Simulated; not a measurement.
**CdHg₃Se₄ (Amm2)**

All numbers below come from an electronic-structure code, DFT PBE, scalar-relativistic, plane waves, PAW.

Plane waves to 420 eV, a k mesh through Γ of 8×6×6 on the computed 8-atom cell and Gaussian smearing (0.10 eV); no spin polarisation.

The structure is relaxed at this level of theory with its symmetry kept, and needn't be the ground state of this composition.

Space group Amm2 (No. 38), orthorhombic, a = 4.421 Å, b = 8.833 Å, c = 12.470 Å. Cd is surrounded by 4 Se at 2.69 Å; Hg on a site of symmetry m has 4 Se at 2.71 Å; Hg on a site of symmetry mm2 has 4 Se at 2.71 Å; around Se on a site of symmetry mm2 lie 4 Hg at 2.71 Å; Se on a second site of symmetry mm2 has 2 Cd at 2.69 Å and 2 Hg at 2.71 Å; around Se on a site of symmetry m lie 1 Cd at 2.69 Å and 3 Hg at 2.71 Å.

```json
{
  "Volume per atom": "30.43 Å³",
  "Formation energy from the elements' standard states (uncorrected)": "-0.320 eV/atom",
  "Kohn–Sham band gap": "zero, with almost no states at the Fermi level",
  "Density of states at the Fermi level": "0.0 states/eV per cell",
  "Orbital (Löwdin) character within 0.5 eV of the Fermi level": "Se 4p 86 %, Hg 5d 9 %",
  "Bader charge by site (e)": "Cd (1 in the cell) 0.72, Hg (2 in the cell) 0.37, Hg (1 in the cell) 0.37, Se (1 in the cell) -0.37, Se (1 in the cell) -0.54, Se (2 in the cell) -0.46"
}
```

Spin-orbit coupling is left out, which matters for the bands of heavy elements.

The cell was found from a structure generator's guess, not taken from experiment. Löwdin shares on free-atom orbitals overweight diffuse shells.

Wall time of the runs with 8 atoms in the input, where recorded: PBE cell relaxation, 64 s; PBE single point, 2 min. They ran on 4 threads of Intel Xeon Platinum 8488C (Sapphire Rapids). Launch command: `dft run input.yaml --threads 4 --pin off --max-ram 8192MiB --backend cpu --events-out ev --progress --plain --runs-dir out`. The times give a sense of scale, and aren't a controlled comparison. The hosts were shared, and the program was a development build.
